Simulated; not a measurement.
**5 guesses for Sc6As and where they end**

Theory: DFT PBE, scalar-relativistic, plane waves, PAW. All cells share a 420 eV cutoff and Γ-centred k meshes spaced about 0.3 Å⁻¹ or finer (0.25 for metals, 2π included). Collinear spin in cells that started with moments and kept them past the coarse steps, no spin elsewhere.

Each guess was relaxed in cell and atoms at zero pressure, within the symmetry of its start. Temperature and zero-point effects are left out. Coordination counts Sc atoms around As (those within 1.25 times the shortest such distance or 1.15 times the sum of covalent radii; a plus sign parts nearer from farther groups).

```
guess                            made from  start group  V start (Å³/atom)  end group  V end (Å³/atom)  coordination at the end  gap on mesh (eV)  largest moment (μB)  E over the lowest end (meV/atom)
    1  a cell proposed by chemical analogy       I4/mcm               18.3     I4/mcm             23.4                     As 8                 0                    -                                 0
    2  a cell proposed by chemical analogy       P6_3/m               18.3     P6_3/m             22.3                    As 12                 0                    -                                28
    3                            Ti6O type        P-31m               21.9          ?                ?                        ?                 ?                    ?                                 ?
    4  a cell proposed by chemical analogy        P-3m1               18.2      P-3m1             24.5                     As 6                 0                  0.2                                22
    5                          random cell       P6/mmm               21.1     P6/mmm             23.8                   As 2+6                 0                    -                               143
```

Guess 3 as it starts:

Space group P-31m (No. 162). a = 5.769 Å, b = 5.769 Å, c = 5.330 Å, α = 90.00°, β = 90.00°, γ = 120.00°
```json
{"atom": "Sc", "site": "6k", "symmetry": "..m", "x": "0.3330", "y": "0.0000", "z": "0.2500"}
{"atom": "As", "site": "1a", "symmetry": "-3.m", "x": "0.0000", "y": "0.0000", "z": "0.0000"}
```

Question: Fill in the missing row: what does this guess relax into, and where does it rank?

Answer: It ends in space group P-31m (No. 162), with a = 5.976 Å, c = 5.590 Å, 24.7 Å³/atom and no gap, without spin. It lies 51 meV/atom over the lowest end, above guess 2 and below guess 5. Counting Sc atoms around As, this end has As 6 and the lowest (guess 1) has As 8.

```
Sc As
1.0
     5.97570    0.00000    0.00000
    -2.98785    5.17511    0.00000
     0.00000    0.00000    5.59015
Sc As
6 1
Cartesian
  2.1812 0.0000 1.4354
  -1.0906 1.8890 1.4354
  1.8973 3.2862 1.4354
  -1.8973 3.2862 4.1547
  3.7945 0.0000 4.1547
  1.0906 1.8890 4.1547
  0.0000 0.0000 0.0000
```

Formation energies are uncorrected and refer to the elements' standard structures at the same level.

Question: Is the lowest end bound against the elements?

Answer: Yes: its formation energy is −0.28 eV/atom. It lies below the elements, which doesn't yet make it stable against other compounds or structures.

For metals, differences of a few meV/atom aren't resolved. A magnetic state wasn't ruled out in cells without spin, among them I4/mcm, P6_3/m, P6/mmm. The reference form of As is held partly by dispersion forces, which this level lacks. The magnetic state reached may not be the lowest. With atoms moved at random, I4/mcm came back. Without a clear test, and held by symmetry: P-3m1, P6_3/m, P-31m and P6/mmm. A lower structure may well exist outside this small set. Some structure types and database cells were kept out of the candidates from the start, so a known form may be missing.

Cost: 10 of the runs behind this (PBE cell relaxation; inputs of 7 to 14 atoms) took 25 s to 11 min of wall time each (median 1.7 min), on one thread of Intel Xeon at 2.7 GHz. Launch command: `dft run input.yaml --threads 1 --pin off --max-ram 2560MiB --backend cpu --events-out ev --progress --plain --runs-dir out`. The hosts were shared with other jobs. The program was a development build.
